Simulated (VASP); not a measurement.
# Zn₇Au₈: saddle point by the improved dimer method

Zn₇Au₈, defect, 15 atoms in the cell. PBE, improved dimer method; PAW potentials Au, Zn (PBE set).

Path: a Zn atom hops into a neighbouring Zn vacancy; Atoms free in the vibrations (from 0): 1, 3, 5, 7, 8.

## Input

INCAR.step1:
```
SYSTEM = Zn7Au8
PREC = Accurate
ENCUT = 300
EDIFF = 1E-7
ISMEAR = 1
SIGMA = 0.1
LREAL = .False.
LASPH = .True.
NELM = 100
ALGO = Normal
LWAVE = .False.
LCHARG = .False.
ISYM = 0
KPAR = 8
IBRION = 2
NSW = 100
ISIF = 2
EDIFFG = -0.005
POTIM = 0.5
```

INCAR.step2, as INCAR.step1 but for:
```
- EDIFF = 1E-7
- EDIFFG = -0.005
+ EDIFF = 1E-6
+ EDIFFG = -0.02
```

INCAR.step3, as INCAR.step2 but for:
```
- IBRION = 2
- NSW = 100
- ISIF = 2
- POTIM = 0.5
+ IBRION = 44
+ NSW = 600
```

INCAR.step4, as INCAR.step3 but for:
```
- EDIFF = 1E-6
- IBRION = 44
- NSW = 600
- EDIFFG = -0.02
+ EDIFF = 1E-7
+ IBRION = 5
+ NFREE = 2
+ POTIM = 0.015
+ NSW = 1
```

KPOINTS:
```
k-points
0
Gamma
  3 3 3
```

POSCAR.step1:
```
Zn7Au8
1.0
    6.2940000000      0.0000000000      0.0000000000
    0.0000000000      6.2940000000      0.0000000000
    0.0000000000      0.0000000000      6.2940000000
Au Zn
8 7
Direct
    0.0000000000      0.0000000000      0.0000000000
    0.0000000000      0.0000000000      0.5000000000
    0.0000000000      0.5000000000      0.0000000000
    0.0000000000      0.5000000000      0.5000000000
    0.5000000000      0.0000000000      0.0000000000
    0.5000000000      0.0000000000      0.5000000000
    0.5000000000      0.5000000000      0.0000000000
    0.5000000000      0.5000000000      0.5000000000
    0.2500000000      0.2500000000      0.7500000000
    0.2500000000      0.7500000000      0.2500000000
    0.2500000000      0.7500000000      0.7500000000
    0.7500000000      0.2500000000      0.2500000000
    0.7500000000      0.2500000000      0.7500000000
    0.7500000000      0.7500000000      0.2500000000
    0.7500000000      0.7500000000      0.7500000000
```

POSCAR.step2:
```
Zn7Au8
1.0
    6.2940000000      0.0000000000      0.0000000000
    0.0000000000      6.2940000000      0.0000000000
    0.0000000000      0.0000000000      6.2940000000
Au Zn
8 7
Direct
    0.0000000000      0.0000000000      0.0000000000
    0.0000000000      0.0000000000      0.5000000000
    0.0000000000      0.5000000000      0.0000000000
    0.0000000000      0.5000000000      0.5000000000
    0.5000000000      0.0000000000      0.0000000000
    0.5000000000      0.0000000000      0.5000000000
    0.5000000000      0.5000000000      0.0000000000
    0.5000000000      0.5000000000      0.5000000000
    0.2500000000      0.2500000000      0.2500000000
    0.2500000000      0.7500000000      0.2500000000
    0.2500000000      0.7500000000      0.7500000000
    0.7500000000      0.2500000000      0.2500000000
    0.7500000000      0.2500000000      0.7500000000
    0.7500000000      0.7500000000      0.2500000000
    0.7500000000      0.7500000000      0.7500000000
```

POSCAR.step3:
```
Zn7Au8                                  
1.0
    6.2940000000      0.0000000000      0.0000000000
    0.0000000000      6.2940000000      0.0000000000
    0.0000000000      0.0000000000      6.2940000000
Au Zn
8 7
Direct
    0.0133952754     -0.0012150923      0.0152507823
   -0.0151192544     -0.0147593027      0.5178981414
    0.0004905607      0.4923579717      0.0111692371
   -0.0027505334      0.5140340840      0.5174659792
    0.4922009838      0.0047854164      0.0105700869
    0.5120419495     -0.0117448358      0.5178245393
    0.4961387875      0.4924577082      0.0139963374
    0.5181911392      0.5150046591      0.5169804874
    0.2500226173      0.2518073959      0.5232470173
    0.2491495621      0.7494595548      0.2693700693
    0.2471891865      0.7488380888      0.7708646953
    0.7516061770      0.2502960179      0.2683017576
    0.7407747773      0.2532501411      0.7650201747
    0.7446554973      0.7508326652      0.2649581860
    0.7485418262      0.7465334114      0.7717442640

    0.0000292951      0.0000292242      0.0446651600
    0.0000291749      0.0000290204      0.0930248392
    0.0000291813     -0.0000290804      0.0446651458
    0.0000296702     -0.0000291110      0.0930247567
   -0.0000291617      0.0000291772      0.0446649901
   -0.0000293533      0.0000289626      0.0930249371
   -0.0000293581     -0.0000291910      0.0446649630
   -0.0000294205     -0.0000287991      0.0930249274
   -0.0000000444      0.0000000030     -0.9638297582
    0.0000000395     -0.0000000446      0.0688448679
   -0.0000000500      0.0000001382      0.0688450526
   -0.0000000275     -0.0000001725      0.0688450070
    0.0000000220     -0.0000002486      0.0688450427
   -0.0000000503      0.0000000819      0.0688450765
    0.0000000828      0.0000000395      0.0688449921
```

POSCAR.step4:
```
Zn7Au8
1.0
    6.2940000000      0.0000000000      0.0000000000
    0.0000000000      6.2940000000      0.0000000000
    0.0000000000      0.0000000000      6.2940000000
Au Zn
8 7
Selective dynamics
Direct
    0.0216315294      0.0212484242      0.0162520167  F F F
    0.9744581266      0.9741021394      0.5181760206  T T T
    0.0211770002      0.4771620545      0.0168612395  F F F
    0.9742139189      0.5257946809      0.5162324093  T T T
    0.4776862692      0.0214787179      0.0167450685  F F F
    0.5251592740      0.9737258615      0.5173770381  T T T
    0.4775638058      0.4770214101      0.0180639914  F F F
    0.5259371364      0.5253367309      0.5158282853  T T T
    0.2500489802      0.2499105391      0.5174221488  T T T
    0.2494994234      0.7498564625      0.2651444038  F F F
    0.2502003976      0.7483109104      0.7688523860  F F F
    0.7503472073      0.2486910046      0.2657725496  F F F
    0.7492555721      0.2499534371      0.7680922029  F F F
    0.7500568932      0.7506206860      0.2221467472  F F F
    0.7492930177      0.7487248246      0.8116952474  F F F
```

POSCAR.step5:
```
Zn7Au8
1.0
    6.2940000000      0.0000000000      0.0000000000
    0.0000000000      6.2940000000      0.0000000000
    0.0000000000      0.0000000000      6.2940000000
Au Zn
8 7
Selective dynamics
Direct
    0.0058466455      0.0058466431      0.0058466117  F F F
    0.0058466199      0.0058466376      0.4941533938  T T T
    0.0058466357      0.4941533237      0.0058466453  F F F
    0.0058465944      0.4941533731      0.4941533892  T T T
    0.4941533627      0.0058466123      0.0058466222  F F F
    0.4941533692      0.0058466356      0.4941533598  T T T
    0.4941533654      0.4941533905      0.0058465977  F F F
    0.4941534050      0.4941533791      0.4941534045  T T T
    0.2500000016      0.2499999942      0.7499999968  T T T
    0.2500000007      0.7500000038      0.2499999953  F F F
    0.2500000009      0.7500000070      0.7499999965  F F F
    0.7500000042      0.2500000021      0.2500000032  F F F
    0.7500000048      0.2499999992      0.7499999901  F F F
    0.7499999955      0.7499999968      0.2500000061  F F F
    0.7499999945      0.7500000020      0.7499999879  F F F
```

Commands (each step's output is kept before the next begins):
```
cat potpaw_PBE.64/Au/POTCAR potpaw_PBE.64/Zn/POTCAR > POTCAR
cp INCAR.step1 INCAR
cp POSCAR.step1 POSCAR
mpirun -np 8 vasp_std > vasp.out
cp INCAR.step2 INCAR
cp POSCAR.step2 POSCAR
mpirun -np 8 vasp_std > vasp.out
# the block under the positions in POSCAR is the starting axis: the straight line between the two relaxed ends
cp INCAR.step3 INCAR
cp POSCAR.step3 POSCAR
mpirun -np 8 vasp_std > vasp.out
# POSCAR: the saddle point
cp INCAR.step4 INCAR
cp POSCAR.step4 POSCAR
mpirun -np 8 vasp_std > vasp.out
# POSCAR: the relaxed minimum
cp POSCAR.step5 POSCAR
mpirun -np 8 vasp_std > vasp.out
```

## Result

- Barrier (eV): 0.897
- Barrier with zero-point energies (eV): 0.909
- Imaginary frequency (cm⁻¹): 85
- Imaginary modes at the saddle: 1
- Attempt frequency (THz): 0.4
- Force evaluations of the dimer: 43
- Largest force left (eV/Å): 0.0155

Vibrations (cm⁻¹; a negative value is imaginary):

| Mode | Minimum | Saddle |
|---|---|---|
| 1 | 153 | 261 |
| 2 | 153 | 260 |
| 3 | 152 | 148 |
| 4 | 104 | 120 |
| 5 | 88 | 104 |
| 6 | 87 | 104 |
| 7 | 84 | 97 |
| 8 | 78 | 82 |
| 9 | 71 | 64 |
| 10 | 71 | 62 |
| 11 | 70 | 62 |
| 12 | 67 | 58 |
| 13 | 51 | 52 |
| 14 | 51 | 52 |
| 15 | 48 | -85 |

Harmonic rate, classical:

| Temperature (K) | Jumps per second |
|---|---|
| 300 | 0.00034 |
| 600 | 1.2e+04 |
| 900 | 3.8e+06 |

The cell is AuZn (16 atoms) with one Zn atom missing.

Limits: the cell holds 15 atoms, so the vacancy or interstitial meets its own images and the barrier isn't that of a lone defect; the attempt frequency counts five atoms alone, the hopping one and four around it, while all others are held.

VASP 6.6.1 took 4546 s on 8 cores (Intel Xeon Platinum 8259CL @ 2.50GHz (Skylake/Cascade Lake)), a shared host.
